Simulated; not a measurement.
## Is this MgC₆ stable against decomposition?

These are results of an electronic-structure code, DFT PBE+D3(BJ), scalar-relativistic, plane waves, PAW, not measurements. All cells share a 420 eV cutoff and Γ-centred k meshes spaced at most about 0.3 Å⁻¹ (about 0.25 or finer for metals, 2π included). No spin polarisation.

Energies over the elements count from the elements' standard structures at the same level, with no fitted energy shifts.

These are static total energies at zero pressure.

The competitors are the elements and 1 reference phase of this chemical system (from databases or known types: Mg2C3), relaxed at the same level; other known phases may be missing.

The candidate was reached from: Mg between graphite sheets, stage 1.

```
Mg C
1.0
     4.35255    0.00000    0.00000
    -2.17627    3.76942    0.00000
     0.00000    0.00000    3.79676
Mg C
1 6
Direct
  0.00000 0.00000 0.50000
  0.33503 0.33503 0.00000
  0.00000 0.66497 0.00000
  0.66497 0.00000 0.00000
  0.00000 0.33503 0.00000
  0.66497 0.66497 0.00000
  0.33503 0.00000 0.00000
```

Problem. Where does it stand against these competitors?

Solution. Not stable. Its formation energy is 0.255 eV/atom. The lowest competing mixture at this composition is this:

```json
{"phase": "Mg", "space group": "-", "source": "element", "share of atoms": "0.1429", "ΔE_f (eV/atom)": "0.000"}
{"phase": "C", "space group": "-", "source": "element", "share of atoms": "0.8571", "ΔE_f (eV/atom)": "-0.0004"}
```

The lowest database cell of C (-0.0004) lies slightly below the reference, hence the non-zero entry.

The mixture lies at 0.000 eV/atom, and the candidate lies 0.26 eV/atom above it. The candidate matches no cell in the subsets of the Crystallography Open Database and the Materials Project at hand. The margin is far too high for a likely synthesis. It holds C–C nets (shortest 1.44 Å).
